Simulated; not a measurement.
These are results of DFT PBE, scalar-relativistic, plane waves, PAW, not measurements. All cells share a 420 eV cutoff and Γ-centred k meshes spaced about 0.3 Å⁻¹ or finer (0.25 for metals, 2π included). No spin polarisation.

Temperature and zero-point effects are left out.

Two forms of LaSi3S3 were relaxed alike.

A.

```xyz
7
Lattice="4.1157 2.3762 2.3868 -4.1157 2.3762 2.3868 0.0000 -4.7524 2.3868" Properties=species:S:1:pos:R:3 pbc="T T T"
La    0.0000    0.0000    4.2773
Si   -1.4205    0.8201    1.6827
Si    1.4205    0.8201    1.6827
Si    0.0000   -1.6402    1.6827
S    -2.4630   -1.4220    4.2645
S     0.0000    2.8441    4.2645
S     2.4630   -1.4220    4.2645
```

B.

```xyz
7
Lattice="2.6354 1.5216 5.7578 -2.6354 1.5216 5.7578 0.0000 -3.0431 5.7578" Properties=species:S:1:pos:R:3 pbc="T T T"
La    0.0000    0.0000    8.6367
Si    0.0000    1.5216    5.7578
Si   -1.3177   -0.7608    5.7578
Si    1.3177   -0.7608    5.7578
S     0.0000    0.0000   13.5549
S     0.0000    0.0000    3.7186
S     0.0000    0.0000    0.0000
```

Task: Which is lower in energy, and by how much?

Result: A is lower, by 103 meV/atom. A has space group R3m (No. 160), 20.0 Å³/atom and no gap on its mesh; B has space group R-3m (No. 166), 19.8 Å³/atom and no gap. The shortest distance is 2.21 Å (Si–S) in A and 2.54 Å (Si–S) in B. In A, around La lie 3 S at 2.84 Å, 3 S at 3.05 Å and 3 Si at 3.07 Å; Si is surrounded by 1 S at 2.21 Å, 2 S at 2.73 Å, 2 Si at 2.84 Å and 1 La at 3.07 Å; S is surrounded by 1 Si at 2.21 Å, 2 Si at 2.73 Å, 1 La at 2.84 Å and 1 La at 3.05 Å. In B, La has 6 S at 3.16 Å and 6 Si at 3.26 Å; Si has 4 S at 2.54–2.64 Å, 4 Si at 2.64 Å and 2 La at 3.26 Å; S on a site of symmetry 3m has 3 Si at 2.54 Å and 3 La at 3.16 Å; 1 more site not described. Both come from trial cells of a structure search, whose lowest cell (P1, 21.4 Å³/atom) lies 140 meV/atom below the lower of the two.

In R3m, R-3m an odd number of electrons in the primitive cell allows no gap without spin; a larger cell or a magnetic state could open one. With atoms moved at random, A (by 140 meV/atom) fell into a lower structure. B had no clear such test and can be a saddle point. Some structure types and database cells were kept out of the candidates from the start, so a known form may be missing.

Wall times, where recorded: PBE cell relaxation (3 runs, 7 atoms), 20 to 64 s each on 1 to 4 threads; PBE phonon run, 91 s on 3 threads. They ran on Arm Neoverse V2. Launch command of the longest: `dft run input.yaml --threads 3 --pin off --max-ram 7680MiB --backend cpu --events-out ev --progress --plain --runs-dir out`. This isn't a like-for-like benchmark. The hosts were shared, so the times are rough. The program was a development build.
